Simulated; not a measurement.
Elements on the sites of an ideal rock salt lattice, at a guessed lattice constant:

```yaml
crystal:
  lattice:
    - [2.29130, 2.29130, 4.58260]
    - [-2.29130, -2.29130, 4.58260]
    - [6.87390, -4.58260, 2.29130]
  atoms:
    - { symbol: N, position: [0.95000, 0.75000, 0.60000] }
    - { symbol: N, position: [0.85000, 0.25000, 0.80000] }
    - { symbol: N, position: [0.35000, 0.75000, 0.80000] }
    - { symbol: N, position: [0.75000, 0.75000, 0.00000] }
    - { symbol: N, position: [0.15000, 0.75000, 0.20000] }
    - { symbol: N, position: [0.05000, 0.25000, 0.40000] }
    - { symbol: N, position: [0.55000, 0.75000, 0.40000] }
    - { symbol: N, position: [0.45000, 0.25000, 0.60000] }
    - { symbol: N, position: [0.25000, 0.25000, 0.00000] }
    - { symbol: N, position: [0.65000, 0.25000, 0.20000] }
    - { symbol: Sc, position: [0.00000, 0.00000, 0.00000] }
    - { symbol: Sc, position: [0.40000, 0.00000, 0.20000] }
    - { symbol: Sc, position: [0.80000, 0.00000, 0.40000] }
    - { symbol: Sc, position: [0.50000, 0.50000, 0.00000] }
    - { symbol: Sc, position: [0.90000, 0.50000, 0.20000] }
    - { symbol: Ta, position: [0.20000, 0.00000, 0.60000] }
    - { symbol: Ta, position: [0.10000, 0.50000, 0.80000] }
    - { symbol: Ta, position: [0.60000, 0.00000, 0.80000] }
    - { symbol: Ta, position: [0.30000, 0.50000, 0.40000] }
    - { symbol: Ta, position: [0.70000, 0.50000, 0.60000] }
```

Cell and atoms were relaxed without symmetry on coarser meshes and computed once more. Level of theory: DFT PBE, scalar-relativistic, plane waves, PAW.

Plane waves to 420 eV, a k mesh through Γ of 7×7×4 on the computed 20-atom cell and Gaussian smearing (0.10 eV); no spin polarisation.

The relaxation ran on 3×3×2 (shifted) and then 4×4×3 k points with a smearing of 0.1 eV, from sites shaken by 0.02 Å.

Task: What does the relaxation give?

Result: A volume of 10.96 Å³/atom and no gap on the mesh. It lies 1.48 eV/atom below the elements' standard states (static lattices, no corrections for gases). The atoms leave their sites by 0.06 Å (root mean square) and 0.09 Å at most, and the cell stretches by up to 0.2 % at fixed volume.

```xyz
20
Lattice="2.2124 2.2192 4.4478 -2.2205 -2.2129 4.4487 6.6665 -4.4496 2.2149" Properties=species:S:1:pos:R:3 pbc="T T T"
N     4.3940   -2.2196    8.9542
N     6.7010   -2.2668    6.6330
N     4.4186   -4.4291    6.6518
N     6.6239   -4.4251    8.8756
N     0.0567   -2.2214    4.4358
N     2.2019   -2.2100    2.2190
N     2.2635   -2.2664    6.6465
N     4.4518   -2.2130    4.4990
N     6.6179   -4.3889    4.4265
N     2.2209   -0.0746    4.4388
Sc   -0.0025   -0.0002    8.8916
Sc    0.0063   -2.2271    6.6661
Sc    4.4326   -0.0070    4.4565
Sc    6.6612   -4.4473    6.6493
Sc    2.2090   -0.0011    6.6641
Ta    4.4071   -2.2853    2.2778
Ta    4.3912   -4.4285    4.3863
Ta    4.4454   -4.3968    8.8936
Ta    2.2454   -2.2685    4.4027
Ta    4.4904   -2.1905    6.7215
```

The final mesh leaves forces up to 0.14 eV/Å and stresses up to 0.6 GPa: the relaxation ran on a coarser mesh, so the cell's shape, its bonds and its energy belong partly to that mesh.

Spin-orbit coupling is left out, which matters for the bands of heavy elements.

Cost: 2 runs of about 8.9 core-minutes in all (earlier runs that led there not counted), on Intel Xeon Platinum 8259CL (Skylake/Cascade Lake) (shared hosts).